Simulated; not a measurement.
An input (plane waves, PAW) for EuN (rocksalt structure) that has something wrong with it:

```yaml
crystal:
  lattice:
    - [0.0, 2.5157744092, 2.5157744092]
    - [2.5157744092, 0.0, 2.5157744092]
    - [2.5157744092, 2.5157744092, 0.0]
  atoms:
    - { symbol: Eu, position: [0.5, 0.5, 0.5], spin: 6.0 }
    - { symbol: "N", position: [0.0, 0.0, 0.0] }
basis:
  ecutwfc: 420
  ecutrho_ratio: 4
kpoints:
  mp_grid: { grid: [1, 1, 1] }
hamiltonian:
  xc: pbe
  hubbard: { sites: [{ species: Eu, l: f, u_eff: 6.0 }] }
scf:
  occupations: { method: gaussian, width: 0.05 }
  max_iter: 80
output:
  forces: true
  stress: true
magnetization:
  spin_polarized: true
```

Launched as:
```sh
dft run input.yaml --threads 2 --pin off --max-ram 2662MiB --backend cpu --events-out ev --progress --plain --runs-dir out
```

Question: What is wrong with it?

Answer: One k-point for a small cell. Against the sound input: kpoints.mp_grid.grid: [10, 10, 10] → [1, 1, 1] (the cap on iterations is only a precaution).

What the program printed:

```
Warning: crystal.symmetry: left for the order of Eu's open 4f shell — unitary ops 48 → 1 (the run's iterations solve that shell at the Γ point alone, where a group saves them nothing, and its lowest order is sought among those that keep no operation: nothing is wrong with the run, but its result does not have the whole symmetry of the cell. A relaxation that reads its state is made as that stands;
Warning: where an SCF of this run starts from atoms to list the orders of its open shells, Eu (site 0, from 0) starts with 6.32 μB on its 4f shell, in the place of the 6.00 μB that the deck gives it: an open f shell starts with all that it can hold by Hund's first rule. To start from spheres of the given moment, type scf.initial_density.shell_occupations: []
```

SCF trace (energy estimate counted from the last row):
```tsv
iteration	ΔE (eV)	density residual (eV)	M (μB)
1	-3.795	2.08e1	6.000
2	2.612	1.22e0	6.000
3	2.000	1.75e0	6.000
4	0.289	1.28e1	6.000
5	0.777	1.81e-1	6.000
6	-0.283	6.54e-1	6.000
7	-0.994	1.88e1	6.000
8	-8.472	3.16e1	6.000
9	-1.776	6.80e0	6.000
10	-0.210	1.53e0	6.000
11	-0.028	7.97e-1	6.000
…	…	…	…
41	1.0e-06	2.07e-7	6.000
42	0.000	6.03e-8	6.000
43	0.000	2.11e-7	6.000
44	0.000	1.85e-8	6.000
```

```
SCF 1 converged in 44 iterations: F = -9140.849161 eV  dr2 = 1.85e-8
SCF converged after 44 iterations
Magnetization: 6.0000 μB (14.0000 up, 8.0000 down)
Absolute magnetization: 7.3973 μB (∫|ρ↑−ρ↓|, with the PAW one-centre terms)
Per-site moments (μB) at R_I (Å): [(6.48189, 1.03776), (-0.59870, 1.03776)]
Free energy (F): -9140.849161 eV
E sigma→0 (E₀):  -9140.849161 eV
Fermi energy:    16.846068 eV
--- Forces (eV/Å), atoms counted from 1 ---
  atom   1  Eu     0.00007424    -0.00012821     0.00022094
  atom   2  N     -0.00013854     0.00002695    -0.00017203
--- Stress (GPa, compression-positive) ---
       65.565358       4.522115       4.522919
        4.522153      65.590420      -4.516954
        4.522960      -4.516958      65.585814
  P = ⅓ Tr σ = 65.5805 GPa (655.805 kbar)
```

The run converged all the same; its pressure of 66 GPa shows the fault against the sound run's. Its energy lies 5235 meV/atom from the sound one. Cost: 2.4 s on 2 threads of Arm Neoverse V1 (shared host), peak memory 0.29 GiB. The run before the change (PBE+U (U_eff = 6 eV on Eu 4f), 420 eV, 10×10×10 mesh) gave:

| run | P (GPa) | gap on the mesh (eV) | cell moment (μB) | largest force component (eV/Å) |
| --- | --- | --- | --- | --- |
| sound | 0.0 | metal | 6.00 | 0.000 |
| spoiled | 65.6 | 0.54 | 6.00 | 0.000 |

The two runs also differ in their start: the sound one had the moments 6.56, 0.00 μB typed, and went on from the state of an earlier run.

The start was a prototype's sites filled with these elements; the Crystallography Open Database holds the compound in this structure.

Of that run: With a Hubbard U or exact exchange the result depends on the state in which the open shell ends, and a lower one can't be excluded. The order of the orbitals lowers the symmetry, along an axis that is one of several equivalent ones. For an f⁶ shell, the formal count of Eu here, Hund's rules give L = S = 3 and J = 0, a non-magnetic ion. Spin-polarised DFT, with or without U, favours a large spin moment instead, a known failure, so moments and magnetic energies here aren't predictions.
